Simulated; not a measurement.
# Equation of state of copper, hcp

Computed with DFT, revPBE, plane waves (420 eV) with PAW, scalar-relativistic. (PAW data from PBE, frozen cores regenerated.)

The cell is scaled uniformly from the relaxed one, with fractional coordinates and shape fixed. Energies are extrapolated to zero smearing, pressures are those at the given smearing. Magnetic state: spin not included.

```csv
V (Å³/atom),E − E₀ (meV/atom),P (GPa)
10.818,89.8,22.35
11.310,36.3,13.01
11.801,8.2,5.68
12.293,0.0,-0.06
12.785,7.5,-4.56
13.276,27.2,-8.08
13.768,56.4,-10.82
```

Problem. Fit a third-order Birch-Murnaghan equation.

Solution. V₀ = 12.28 Å³/atom, B₀ = 127 GPa, B₀′ = 5.1.

Cost: 7 timed runs behind this (revPBE equation of state; inputs of 2 atoms) needed 1.7 to 3.5 s of wall time each (median 2.7 s), on 2 threads (processor not recorded). The program was a development build.
